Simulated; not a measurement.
**ThS (rocksalt): how the settings move a single-point run**

How sensitive is a single-point run of ThS (rocksalt) to its settings? A reference run comes first, then two runs with altered input.

Computed with an electronic-structure code (reference: DFT PBE, spin-orbit coupling, plane waves, PAW, unless a step's input says otherwise).

2 further runs of the same task are left out: 1 for a known fault of the program, 1 set aside as unsound or not needed.

## Step 1: The starting structure

Symmetry: Fm-3m, No. 225, cubic system. Conventional cell: a = 5.714 Å, b = 5.714 Å, c = 5.714 Å, α = 90.00°, β = 90.00°, γ = 90.00°. Around Th (site symmetry m-3m) lie 6 S at 2.86 Å. S (site symmetry m-3m) has 6 Th at 2.86 Å as nearest neighbours.

As a file:

```cif
data_structure
_symmetry_space_group_name_H-M 'P 1'
_symmetry_Int_Tables_number 1
_cell_length_a 4.0401
_cell_length_b 4.0401
_cell_length_c 4.0401
_cell_angle_alpha 60.000
_cell_angle_beta 60.000
_cell_angle_gamma 60.000
_cell_volume 46.63
loop_
_atom_site_label
_atom_site_type_symbol
_atom_site_fract_x
_atom_site_fract_y
_atom_site_fract_z
_atom_site_occupancy
Th1 Th 0.50000 0.50000 0.50000 1
S1 S 0.00000 0.00000 0.00000 1
```

## Step 2: Reference

input.yaml reads:

```yaml
crystal:
  lattice:
    - [0.0, 2.8567909651, 2.8567909651]
    - [2.8567909651, 0.0, 2.8567909651]
    - [2.8567909651, 2.8567909651, 0.0]
  atoms:
    - { symbol: Th, position: [0.5, 0.5, 0.5] }
    - { symbol: S, position: [0.0, 0.0, 0.0] }
basis:
  ecutwfc: 420
  ecutrho_ratio: 4
kpoints:
  mp_grid: { grid: [10, 10, 10] }
hamiltonian:
  xc: pbe
scf:
  occupations: { method: gaussian, width: 0.05 }
output:
  forces: true
  stress: true
  eigenvalues: true
  populations: true
  hubbard: { sites: [{ species: Th, l: f }] }
magnetization:
  noncollinear: true
  spin_orbit: true
```

Launch:

```console
> dft run input.yaml --threads 4 --pin off --max-ram 8192MiB --backend cpu --events-out ev --progress --plain --runs-dir out
```

## Step 3: Variant: chi_scale 0.0

input.yaml, as its differences from that of step 2:

```diff
@@ -17,2 +17,3 @@
   occupations: { method: gaussian, width: 0.05 }
+  initial_density: { chi_scale: 0.0 }
 output:
@@ -20,5 +21,2 @@
   stress: true
-  eigenvalues: true
-  populations: true
-  hubbard: { sites: [{ species: Th, l: f }] }
 magnetization:
```

## Step 4: Variant: hubbard.sites [{species: Th, l: f, u_eff: 6.0}], hubbard.double_counting fll

input.yaml, as its differences from that of step 2:

```diff
@@ -15,2 +15,3 @@
   xc: pbe
+  hubbard: { sites: [{ species: Th, l: f, u_eff: 6.0 }], double_counting: fll }
 scf:
@@ -20,5 +21,2 @@
   stress: true
-  eigenvalues: true
-  populations: true
-  hubbard: { sites: [{ species: Th, l: f }] }
 magnetization:
```

Q: Predict the outcome of this session. Wanted: for each run, ending; energy change; pressure; gap; force.

As calculated:

```csv
run,ending,energy change,pressure (GPa),gap (eV),force (eV/Å),cycles,time
reference,converged,0,-0.1,0.00,0.00,7,3 s
1: chi_scale 0.0,converged,0.0 meV/atom,-0.1,0.00,0.00,7,2 s
"2: hubbard.sites [{species: Th, l: f, u_eff: 6.0}], hubbard.double_counting fll",converged,+714.6 meV/atom (U changed: no physical gain or loss),5.1,0.00,0.00,7,4.2 s
```

Times don't compare one to one where runs were asked for different outputs or read a saved state (see the inputs); cycles may leave out searches for a lower state.

Residual by cycle in the longest SCF loop of each run; runs are numbered as in the table. The quantity is the density residual dr2, in eV.

```csv
cycle,reference,run 1,run 2
1,0.216,0.72,0.184
2,0.0313,0.337,0.0697
3,0.0137,0.00577,7.1e-4
4,4.8e-4,2.4e-4,7.4e-6
5,1.4e-5,1.1e-5,3.4e-6
6,4.7e-7,6.7e-7,1.7e-7
7,5.6e-8,4.6e-8,8.7e-9
```

**Reading.** «chi_scale 0.0» leaves the energy as it was. A changed U is a change of model: its shifts are not errors of convergence. Of the variants the dearest is «hubbard.sites [{species: Th, l: f, u_eff: 6.0}], hubbard.double_counting fll» (4.2 s), the cheapest «chi_scale 0.0» (2 s), on a shared host.

Time and hardware: 3 timed runs behind this (inputs of 2 atoms) took 2 to 4.2 s of wall time each, on 4 threads of Arm Neoverse V2. For example: PBE single point with spin-orbit coupling, 3 s. The machines were shared with other jobs. The program was a development build.
